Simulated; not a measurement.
## Thickness series of a Cd/MgO/TiB2 junction

Aim: the conductance of Cd/MgO/TiB2 junctions as the barrier thickens. The lower electrode is Cd hcp(0001), the upper one TiB2 AlB2(0001); the barrier is MgO rock salt(111) (Mg and O faces). In the first transport cell, after relaxation, the nearest pair of electrode and barrier is Cd–Mg at 3.07 Å, at a slant, at the lower face and Ti–O at 1.86 Å, along the normal, at the upper one. All share a net of side 3.005 Å, which strains the lower electrode by -0.8 %, the upper one by -0.8 % and the barrier by +0.0 %, against typed lattice constants near PBE's. The first steps treat the bulk electrodes alone.

Main program and level: unnamed code; PBE DFT, plane waves, PAW files, in the first sound run; inputs show where later runs differ.

### 1. The starting structure

The structure is hexagonal, space group P6_3/mmc (No. 194). Conventional cell: a = 3.005 Å, b = 3.005 Å, c = 5.733 Å, α = 90.00°, β = 90.00°, γ = 120.00°. Nearest to Cd lie 12 Cd at 3.00 to 3.35 Å.

Coordinates:

```cif
data_structure
_symmetry_space_group_name_H-M 'P6_3/mmc'
_symmetry_Int_Tables_number 194
_cell_length_a 3.0050
_cell_length_b 3.0050
_cell_length_c 5.7329
_cell_angle_alpha 90.000
_cell_angle_beta 90.000
_cell_angle_gamma 120.000
_cell_volume 44.83
loop_
_atom_site_label
_atom_site_type_symbol
_atom_site_symmetry_multiplicity
_atom_site_Wyckoff_symbol
_atom_site_fract_x
_atom_site_fract_y
_atom_site_fract_z
_atom_site_occupancy
Cd1 Cd 2 d 0.33333 0.66667 0.75000 1
```

### 2. Layer spacing of the electrode, 2 atoms, electrode Cd hcp(0001)

The electrode is held to the junction's net and relaxed along the normal; its spacing is used for the ideal lead layers.

Input file input.yaml:

```yaml
crystal:
  lattice:
    - [3.005, 0.0, 0.0]
    - [-1.5025, 2.6024063384, 0.0]
    - [0.0, 0.0, 5.7329207921]
  atoms:
    - { symbol: Cd, position: [0.0, 0.0, 0.0] }
    - { symbol: Cd, position: [0.3333333333, 0.6666666667, 0.5] }
kpoints:
  mp_grid: { grid: [18, 18, 5] }
scf:
  occupations: { method: fermi_dirac, width: 0.1 }
  max_iter: 150
hamiltonian:
  xc: pbe
relax:
  f_tol: 0.01
  max_steps: 40
  cell: { fix: [a, b, angles] }
```

The run is started by

```
> dft run input.yaml --threads 4 --pin off --max-ram 10240MiB --backend cpu --events-out ev --progress --plain --runs-dir out
```

Numbers of over 12 decimals in the logs are rounded to 6 here.

What it wrote:

```text
Engine: dft, aarch64-unknown-linux-gnu
Pseudopotentials: kind: paw
Pseudopotential: Cd, paw, valence charge 20, recommended cutoff 420 eV (normal), Cd.paw
Functional definition: PBE
  parameter kappa = 0.804
  parameter beta = 0.066725
  exchange = pbe_x(kappa = kappa, mu = beta*pi^2/3)
  correlation = pbe_c(beta = beta)
Crystal: 2 atoms, lattice volume = 44.833 Å³
Basis set: ecut = 420 eV, 835 PW (Γ), exchange–correlation on 48×48×80 points (8 copies of the dense FFT grid, shifted against one another)
Bands: 24, of which v1, the nominal top of the filled ones, is band 20 counted from 1 (19 counted from 0)
Symmetry: 24 space group operations
Space group: P63/mmc (ITA 194), of the structure as read, at distance tolerance 3.6e-5 Å
k-points: 111 of 1620
Non-local potential: Cd, projectors of the file, l = 0: 3, l = 1: 2, l = 2: 2, l = 3: 1
PAW form: soft (Blöchl's): semilocal exchange-correlation on the pseudo side does not see the compensation charge
PAW one-centre angular grid: Cd, 590 points (default); XC on 64 Gauss nodes
Initial density: superposition of atomic densities (neutral atoms: chi_scale 0, normalization atom), corrected by the library's trained network
Initial wavefunctions: pseudopotential atomic-orbital guess
Functional: x = pbe(κ = 0.804, μ = 0.219515), c = pbe(β = 0.066725)
SCF iter   1: F=—  HF=-16508.910223 eV  |F-HF|=—  |Δ(HF+E_count)|=         —  Δρ=7.48e-4  dr2=2.41e-4  ethr=1.77e-3  ⟨swp⟩=5.6  Hψ=10222  notcnv=0
preconditioner: auto → Kerker (q_TF=auto, 2.677 Å⁻¹)  [metal: Δε(μ)=0.146 eV  Ē_g=13.068 eV  σ=0.100 eV  W_gap=0.33  n_scr=22 (ndim 8)  ℏωp=27.2 eV  f_vac=0.000  D(μ)=0.45/eV (n_scr^D=2)]
SCF iter   2: F=—  HF=-16508.910772 eV  |F-HF|=—  |Δ(HF+E_count)|=   5.49e-4  Δρ=4.93e-4  dr2=1.17e-4  ethr=6.03e-7  ⟨swp⟩=2.8  Hψ=5896  notcnv=0
SCF iter   3: F=—  HF=-16508.910797 eV  |F-HF|=—  |Δ(HF+E_count)|=   2.49e-5  Δρ=8.10e-5  dr2=3.58e-6  ethr=2.92e-7  ⟨swp⟩=2.9  Hψ=3926  notcnv=0
SCF iter   4: F=—  HF=-16508.910799 eV  |F-HF|=—  |Δ(HF+E_count)|=   1.30e-6  Δρ=5.70e-5  dr2=8.17e-7  ethr=8.95e-9  ⟨swp⟩=2.0  Hψ=4084  notcnv=0
iter 5 did not close the SCF: its close was put off for the readings that it lacked (scf_convergence_deferred on its scf_iter line)
SCF iter   5: F=-16508.910798 eV  HF=-16508.910798 eV  |F-HF|=7.77e-8  |Δ(HF+E_count)|=   1.57e-7  Δρ=1.57e-5  dr2=5.07e-8  ethr=2.04e-9  ⟨swp⟩=2.0  Hψ=4168  notcnv=0
SCF iter   6: F=-16508.910798 eV  HF=-16508.910798 eV  |F-HF|=9.64e-10  |Δ(HF+E_count)|=   9.00e-8  Δρ=3.01e-6  dr2=3.46e-9  ethr=1.27e-10  ⟨swp⟩=2.0  Hψ=8477  notcnv=0
SCF 1 converged in 6 iterations: F = -16508.910798 eV  dr2 = 3.46e-9
  greatest PAW one-centre occupation: 1.000 electrons in one spin orbital (limit 2), on the Cd atom at site 1 (counted from 0), in its partial waves of l = 0
relax step   1: F+E_penalty+E_count = -16508.91079850 eV  Δ(F+E_penalty+E_count) = +0.000e0 eV  max|allowed force component| = 9.252e-17 eV/Å  Δτ_max = 0.0000 Å  P = +1.002 GPa  Ω = 44.833 Å³  fix = [a, b, alpha, beta, gamma]  reactions: a +0.927, b +0.927 GPa  (6 SCF iters, dr2 threshold 1.00e-7 eV, accepted)
Crystal: 2 atoms, lattice volume = 45.399 Å³
Basis set: ecut = 420 eV, 847 PW (Γ), exchange–correlation on 48×48×80 points (8 copies of the dense FFT grid, shifted against one another)
Initial density: handed on by an earlier stage of this run
Initial wavefunctions: those handed on with the density
iter 1 solved again at ethr=3.75e-7 eV; its pass at ethr=3.10e-3 eV (dr2=1.50e-4 eV) is discarded
SCF iter   1: F=—  HF=-16508.913595 eV  |F-HF|=—  |Δ(HF+E_count)|=         —  Δρ=4.75e-4  dr2=1.41e-4  ethr=3.75e-7  ⟨swp⟩=2.5  Hψ=14234  notcnv=0
preconditioner: auto → Kerker (q_TF=auto, 2.671 Å⁻¹)  [metal: Δε(μ)=0.091 eV  Ē_g=13.030 eV  σ=0.100 eV  W_gap=0.22  n_scr=22 (ndim 8)  ℏωp=27.0 eV  f_vac=0.000  D(μ)=0.44/eV (n_scr^D=2)]
SCF iter   2: F=—  HF=-16508.913568 eV  |F-HF|=—  |Δ(HF+E_count)|=   2.69e-5  Δρ=2.63e-4  dr2=5.16e-5  ethr=3.52e-7  ⟨swp⟩=2.0  Hψ=3764  notcnv=0
SCF iter   3: F=—  HF=-16508.913559 eV  |F-HF|=—  |Δ(HF+E_count)|=   8.86e-6  Δρ=1.00e-4  dr2=7.64e-6  ethr=1.29e-7  ⟨swp⟩=1.5  Hψ=3347  notcnv=0
SCF iter   4: F=—  HF=-16508.913558 eV  |F-HF|=—  |Δ(HF+E_count)|=   8.65e-7  Δρ=2.29e-5  dr2=2.40e-7  ethr=1.91e-8  ⟨swp⟩=2.0  Hψ=3946  notcnv=0
SCF iter   5: F=-16508.913558 eV  HF=-16508.913558 eV  |F-HF|=3.57e-10  |Δ(HF+E_count)|=   2.04e-8  Δρ=5.95e-6  dr2=1.13e-8  ethr=5.00e-10  ⟨swp⟩=3.9  Hψ=8401  notcnv=0
SCF 2 converged in 5 iterations: F = -16508.913558 eV  dr2 = 1.13e-8
relax step   2: F+E_penalty+E_count = -16508.91355816 eV  Δ(F+E_penalty+E_count) = -2.760e-3 eV  max|allowed force component| = 3.701e-16 eV/Å  Δτ_max = 0.0000 Å  P = +0.557 GPa  Ω = 45.399 Å³  energy of the carried Pulay correction = -2.183e-4 eV  fix = [a, b, alpha, beta, gamma]  reactions: a +0.565, b +0.565 GPa  (5 SCF iters, dr2 threshold 2.00e-7 eV, accepted)
Crystal: 2 atoms, lattice volume = 45.902 Å³
iter 1 solved again at ethr=2.81e-7 eV; its pass at ethr=3.10e-3 eV (dr2=1.12e-4 eV) is discarded
SCF iter   1: F=—  HF=-16508.914313 eV  |F-HF|=—  |Δ(HF+E_count)|=         —  Δρ=4.03e-4  dr2=1.02e-4  ethr=2.81e-7  ⟨swp⟩=2.5  Hψ=14672  notcnv=0
preconditioner: auto → Kerker (q_TF=auto, 2.666 Å⁻¹)  [metal: Δε(μ)=0.119 eV  Ē_g=12.981 eV  σ=0.100 eV  W_gap=0.29  n_scr=22 (ndim 8)  ℏωp=26.9 eV  f_vac=0.000  D(μ)=0.45/eV (n_scr^D=2)]
SCF iter   2: F=—  HF=-16508.914289 eV  |F-HF|=—  |Δ(HF+E_count)|=   2.48e-5  Δρ=2.21e-4  dr2=3.73e-5  ethr=2.55e-7  ⟨swp⟩=2.0  Hψ=3779  notcnv=0
SCF iter   3: F=—  HF=-16508.914283 eV  |F-HF|=—  |Δ(HF+E_count)|=   6.09e-6  Δρ=8.50e-5  dr2=5.65e-6  ethr=9.31e-8  ⟨swp⟩=1.4  Hψ=3191  notcnv=0
SCF iter   4: F=-16508.914282 eV  HF=-16508.914282 eV  |F-HF|=5.54e-8  |Δ(HF+E_count)|=   5.73e-7  Δρ=2.00e-5  dr2=1.82e-7  ethr=5.00e-10  ⟨swp⟩=2.8  Hψ=9718  notcnv=0
SCF 3 converged in 4 iterations: F = -16508.914282 eV  dr2 = 1.82e-7
relax step   3: F+E_penalty+E_count = -16508.91428187 eV  Δ(F+E_penalty+E_count) = -7.237e-4 eV  max|allowed force component| = 1.608e-16 eV/Å  Δτ_max = 0.0000 Å  P = +0.209 GPa  Ω = 45.902 Å³  energy of the carried Pulay correction = -4.083e-4 eV  fix = [a, b, alpha, beta, gamma]  reactions: a +0.287, b +0.287 GPa  (4 SCF iters, dr2 threshold 2.00e-7 eV, accepted)
[...]
relax step   4: F+E_penalty+E_count = -16508.91427168 eV  Δ(F+E_penalty+E_count) = +1.019e-5 eV  max|allowed force component| = 1.249e-16 eV/Å  Δτ_max = 0.0000 Å  P = +0.175 GPa  Ω = 45.953 Å³  energy of the carried Pulay correction = -4.275e-4 eV  fix = [a, b, alpha, beta, gamma]  reactions: a +0.261, b +0.261 GPa  (4 SCF iters, dr2 threshold 6.70e-9 eV, accepted)
Initial wavefunctions: pseudopotential atomic-orbital guess (no wavefunctions were taken with the density)
iter 1 solved again at ethr=3.88e-9 eV; its pass at ethr=3.10e-3 eV (dr2=1.55e-6 eV) is discarded
SCF iter   1: F=—  HF=-16508.914684 eV  |F-HF|=—  |Δ(HF+E_count)|=         —  Δρ=7.69e-5  dr2=4.77e-7  ethr=3.88e-9  ⟨swp⟩=3.5  Hψ=17458  notcnv=0
preconditioner: auto → Kerker (q_TF=auto, 2.666 Å⁻¹)  [metal: Δε(μ)=0.111 eV  Ē_g=12.970 eV  σ=0.100 eV  W_gap=0.27  n_scr=22 (ndim 8)  ℏωp=26.8 eV  f_vac=0.000  D(μ)=0.45/eV (n_scr^D=2)]
SCF iter   2: F=—  HF=-16508.914677 eV  |F-HF|=—  |Δ(HF+E_count)|=   7.23e-6  Δρ=3.76e-5  dr2=1.16e-7  ethr=1.19e-9  ⟨swp⟩=3.0  Hψ=5968  notcnv=0
SCF iter   3: F=—  HF=-16508.914677 eV  |F-HF|=—  |Δ(HF+E_count)|=   1.14e-7  Δρ=9.17e-6  dr2=9.30e-9  ethr=2.91e-10  ⟨swp⟩=2.8  Hψ=4715  notcnv=0
SCF iter   4: F=—  HF=-16508.914677 eV  |F-HF|=—  |Δ(HF+E_count)|=   5.90e-9  Δρ=7.26e-7  dr2=1.32e-10  ethr=2.33e-11  ⟨swp⟩=2.0  Hψ=3958  notcnv=0
SCF iter   5: F=-16508.914677 eV  HF=-16508.914677 eV  |F-HF|=0.00e0  |Δ(HF+E_count)|=  8.00e-11  Δρ=1.24e-7  dr2=1.18e-11  ethr=1.00e-12  ⟨swp⟩=5.0  Hψ=10382  notcnv=0
SCF 5 converged in 5 iterations: F = -16508.914677 eV  dr2 = 1.18e-11
relax step   5: F+E_penalty+E_count = -16508.91467736 eV  Δ(F+E_penalty+E_count) = -4.057e-4 eV  max|allowed force component| = 1.480e-16 eV/Å  Δτ_max = 0.0000 Å  P = +0.171 GPa  Ω = 45.953 Å³  fix = [a, b, alpha, beta, gamma]  reactions: a +0.258, b +0.258 GPa  stress off target by 3.90e-3 GPa on what of the cell is left free  SCF on the basis re-selected at this cell (its energy is not comparable with the rows above)  (5 SCF iters)
basis re-selected at this cell: Δ(F+E_penalty+E_count) = -4.057e-4 eV, ΔP = -0.005 GPa vs the last step (what re-selecting the basis moved, of the pressure what is left beyond the Pulay correction that the steps carried, after the strain that the cell walked since its last selection, with what the two solves' SCF thresholds leave and, on support functions, any second-order correction that the steps lacked; it is no m [...]
SCF converged after 5 iterations
Free energy (F): -16508.914677 eV
Harris-Foulkes:  -16508.914677 eV  (|F-HF|=0.00e0)
Internal energy: -16508.898665 eV  (E = F + TS)
E sigma→0 (E₀):  -16508.906671 eV
Entropy (-TS):   -0.016012 eV (-8.006 meV/atom)
Fermi energy:    13.498066 eV
--- Per-component energies (eV) ---
  E_band       = -830.449944
  E_kinetic    = 1009.122270
  E_local      = -6106.028450  (includes V_loc(G=0)·N_el)
  E_nonlocal   = 64.075730
  E_hartree    = 2861.490644
  E_xc         = -354.044937
  E_vxc        = -444.051799  (∫ρ·V_xc dr)
  E_paw        = -8164.065095  (= ΣΔE_a)
  E_vpaw       = -1076.548829  (= ΣTr[D̂ρ^β])
  E_aug_tail   = 0.000027  (compensation charges beyond the density's cutoff)
  E_ewald      = -5819.448854
  E_smearing   = -0.016012  (= −TS)
  E_closure    = -0.000000  (closes the sum)
  Σ components = -16508.914677   (vs F -16508.914677, Δ=0.00e0)
--- Forces (eV/Å), atoms counted from 1 ---
  atom   1  Cd     0.00000000     0.00000000     0.00000000
  atom   2  Cd     0.00000000    -0.00000000     0.00000000
  max |Σ_I F_I| component: 3.70e-17 eV/Å
--- Stress (GPa, compression-positive) ---
        0.258084      -0.000000       0.000000
        0.000000       0.258084       0.000000
        0.000000       0.000000      -0.003903
  P = ⅓ Tr σ = 0.1708 GPa (1.708 kbar)
--- Relaxed structure (4 steps of the walk, 4 accepted, 1 SCFs on fresh bases) ---
  F+E_penalty+E_count = -16508.91467736 eV   max|allowed force component| = 1.480e-16 eV/Å   (the final SCF, on the basis selected at the relaxed cell)
  cell:  # Å, volume = 45.9532 Å³
    - [3.005000, 0, 0]
    - [-1.502500, 2.602406, 0]
    - [0, 0, 5.876190]
  atoms:
    - { symbol: Cd, position: [9.251858539620054e-18, -5.088522196306334e-17, 0] }
    - { symbol: Cd, position: [0.333333, 0.666667, 0.500000] }
```

It took 5.5 s on 4 threads of Arm Neoverse V1, shared host; peak memory 0.41 GiB; 21 s of CPU time.

The steps of the relaxation:

```csv
step,energy less that of the first step (eV),largest force component (eV/Å),pressure (GPa),volume (Å³)
1,0.0000,0.0000,1.00,44.83
2,-0.0028,0.0000,0.56,45.40
3,-0.0035,0.0000,0.21,45.90
4,-0.0035,0.0000,0.18,45.95
5*,-0.0039,0.0000,0.17,45.95
```

Relaxation steps marked * repeat the geometry before them on a plane-wave basis chosen anew for their cell, so energy and pressure can jump there.

The run keeps the 24 symmetry operations that it works with, so distortions that break them were not tested.

```csv
"conventional cell, symmetrised",before,after,change
a (Å),3.005,3.005,+0.0 %
b (Å),3.005,3.005,+0.0 %
c (Å),5.733,5.876,+2.5 %
volume (Å³/atom),22.42,22.98,+2.5 %
```

Final coordinates:

```xyz
2
Lattice="3.0050 0.0000 0.0000 -1.5025 2.6024 0.0000 0.0000 0.0000 5.8762" Properties=species:S:1:pos:R:3 pbc="T T T"
Cd    0.0000    0.0000    0.0000
Cd    0.0000    1.7349    2.9381
```

Numbers from this step:

| Quantity | Value |
| --- | --- |
| free energy | -16508.9147 eV |
| Fermi energy | 13.50 eV |
| pressure | 0.1708 GPa |

The cell grew by 2.5 % in volume.

### 3. Layer spacing of the electrode, 3 atoms, electrode TiB2 AlB2(0001)

System of this step: TiB2. It takes space group P6/mmm (No. 191, hexagonal). The conventional cell has a = 3.005 Å, b = 3.005 Å, c = 3.249 Å, α = 90.00°, β = 90.00°, γ = 120.00°. Ti has 12 B at 2.38 Å nearest. Nearest to B lie 3 B at 1.73 Å and 6 Ti at 2.38 Å. Farther neighbours are not listed.

The electrode is held to the junction's net and relaxed along the normal; its spacing is used for the ideal lead layers.

input.yaml, the sections that differ from step 2:

```yaml
crystal:
  lattice:
    - [3.005, 0.0, 0.0]
    - [-1.5025, 2.6024063384, 0.0]
    - [0.0, 0.0, 3.2486551155]
  atoms:
    - { symbol: Ti, position: [0.0, 0.0, 0.0] }
    - { symbol: B, position: [0.3333333333, 0.6666666667, 0.5] }
    - { symbol: B, position: [0.6666666667, 0.3333333333, 0.5] }
kpoints:
  mp_grid: { grid: [18, 18, 10] }
# scf, hamiltonian, relax: as in step 2
```

What it wrote:

```text
[...]
Crystal: 3 atoms, lattice volume = 25.405 Å³
Basis set: ecut = 420 eV, 491 PW (Γ), exchange–correlation on 48×48×48 points (8 copies of the dense FFT grid, shifted against one another)
Bands: 13, of which v1, the nominal top of the filled ones, is band 9 counted from 1 (8 counted from 0)
Symmetry: 24 space group operations
[...]
k-points: 222 of 3240
[...]
SCF iter   1: F=—  HF=-2814.691605 eV  |F-HF|=—  |Δ(HF+E_count)|=         —  Δρ=2.79e-3  dr2=1.58e-3  ethr=1.77e-3  ⟨swp⟩=4.4  Hψ=14213  notcnv=0
[...]
SCF iter   6: F=-2814.690914 eV  HF=-2814.690914 eV  |F-HF|=2.27e-11  |Δ(HF+E_count)|=   1.11e-9  Δρ=4.77e-7  dr2=5.42e-11  ethr=3.31e-11  ⟨swp⟩=2.0  Hψ=9167  notcnv=0
SCF 1 converged in 6 iterations: F = -2814.690914 eV  dr2 = 5.42e-11
[...]
relax step   1: F+E_penalty+E_count = -2814.69091417 eV  Δ(F+E_penalty+E_count) = +0.000e0 eV  max|allowed force component| = 1.727e-16 eV/Å  Δτ_max = 0.0000 Å  P = +3.380 GPa  Ω = 25.405 Å³  fix = [a, b, alpha, beta, gamma]  reactions: a +5.851, b +5.851 GPa  (6 SCF iters, dr2 threshold 1.00e-7 eV, accepted)
Crystal: 3 atoms, lattice volume = 25.322 Å³
[...]
SCF iter   6: F=-2814.691438 eV  HF=-2814.691438 eV  |F-HF|=0.00e0  |Δ(HF+E_count)|=  4.09e-12  Δρ=8.47e-8  dr2=1.25e-12  ethr=1.00e-12  ⟨swp⟩=1.0  Hψ=7390  notcnv=0
SCF 2 converged in 6 iterations: F = -2814.691438 eV  dr2 = 1.25e-12
relax step   2: F+E_penalty+E_count = -2814.69143821 eV  Δ(F+E_penalty+E_count) = -5.240e-4 eV  max|allowed force component| = 1.758e-16 eV/Å  Δτ_max = 0.0000 Å  P = +4.134 GPa  Ω = 25.322 Å³  energy of the carried Pulay correction = +1.091e-4 eV  fix = [a, b, alpha, beta, gamma]  reactions: a +6.213, b +6.213 GPa  (6 SCF iters, dr2 threshold 3.00e-7 eV, accepted)
[...]
SCF iter   7: F=-2814.691328 eV  HF=-2814.691328 eV  |F-HF|=0.00e0  |Δ(HF+E_count)|=    0.00e0  Δρ=4.07e-10  dr2=9.60e-18  ethr=1.00e-12  ⟨swp⟩=2.0  Hψ=7292  notcnv=0
SCF 3 converged in 7 iterations: F = -2814.691328 eV  dr2 = 9.60e-18
relax step   3: F+E_penalty+E_count = -2814.69132800 eV  Δ(F+E_penalty+E_count) = +1.102e-4 eV  max|allowed force component| = 1.758e-16 eV/Å  Δτ_max = 0.0000 Å  P = +4.129 GPa  Ω = 25.322 Å³  fix = [a, b, alpha, beta, gamma]  reactions: a +6.210, b +6.210 GPa  stress off target by 3.30e-2 GPa on what of the cell is left free  SCF on the basis re-selected at this cell (its energy is not comparable with the rows above)  (7 SCF iters)
basis re-selected at this cell: Δ(F+E_penalty+E_count) = +1.102e-4 eV, ΔP = -0.005 GPa vs the last step (what re-selecting the basis moved, of the pressure what is left beyond the Pulay correction that the steps carried, after the strain that the cell walked since its last selection, with what the two solves' SCF thresholds leave and, on support functions, any second-order correction that the steps lacked; it is no m [...]
SCF converged after 7 iterations
Free energy (F): -2814.691328 eV
[...]
Internal energy: -2814.679386 eV  (E = F + TS)
E sigma→0 (E₀):  -2814.685357 eV
Entropy (-TS):   -0.011942 eV (-3.981 meV/atom)
Fermi energy:    15.400158 eV
[...]
--- Stress (GPa, compression-positive) ---
        6.210278       0.000000      -0.000000
        0.000000       6.210278       0.000000
       -0.000000       0.000000      -0.032954
  P = ⅓ Tr σ = 4.1292 GPa (41.292 kbar)
--- Relaxed structure (2 steps of the walk, 2 accepted, 1 SCFs on fresh bases) ---
[...]
cell:  # Å, volume = 25.3216 Å³
    - [3.005000, 0, 0]
    - [-1.502500, 2.602406, 0]
    - [0, 0, 3.237966]
  atoms:
    - { symbol: Ti, position: [0, 0, 0] }
    - { symbol: B, position: [0.333333, 0.666667, 0.5] }
    - { symbol: B, position: [0.666667, 0.333333, 0.5] }
```

Run time: 3.4 s. Hardware: 4 threads; peak memory 0.42 GiB; 13 s of CPU time.

The steps of the relaxation:

```csv
step,energy less that of the first step (eV),largest force component (eV/Å),pressure (GPa),volume (Å³)
1,0.0000,0.0000,3.38,25.41
2,-0.0005,0.0000,4.13,25.32
3*,-0.0004,0.0000,4.13,25.32
```

Relaxation steps marked * repeat the geometry before them on a plane-wave basis chosen anew for their cell, so energy and pressure can jump there.

Forces are held to the 24 operations that the run works with; a distortion that breaks them can't arise in this run.

```csv
"conventional cell, symmetrised",before,after,change
a (Å),3.005,3.005,+0.0 %
b (Å),3.005,3.005,+0.0 %
c (Å),3.249,3.238,-0.3 %
volume (Å³/atom),8.47,8.44,-0.3 %
```

The relaxed structure:

```cif
data_structure
_symmetry_space_group_name_H-M 'P 1'
_symmetry_Int_Tables_number 1
_cell_length_a 3.0050
_cell_length_b 3.0050
_cell_length_c 3.2380
_cell_angle_alpha 90.000
_cell_angle_beta 90.000
_cell_angle_gamma 120.000
_cell_volume 25.32
loop_
_atom_site_label
_atom_site_type_symbol
_atom_site_fract_x
_atom_site_fract_y
_atom_site_fract_z
_atom_site_occupancy
Ti1 Ti 0.00000 0.00000 0.00000 1
B2 B 0.33333 0.66667 0.50000 1
B3 B 0.66667 0.33333 0.50000 1
```

Numbers from this step:

| Property | Result |
| --- | --- |
| free energy | -2814.6913 eV |
| Fermi energy | 15.40 eV |
| pressure | 4.129 GPa |

(Continued in part 2 of 6.)

[Logs are printed without paths, hosts, clocks, repeated set-up lines and the standing remarks that a program may print on its own settings, such as how far it seeks lower states.]

[Hosts, paths, dates, database ids (printed as entryN), source tags and the programs' standing remarks are cut or masked in the printed files.]
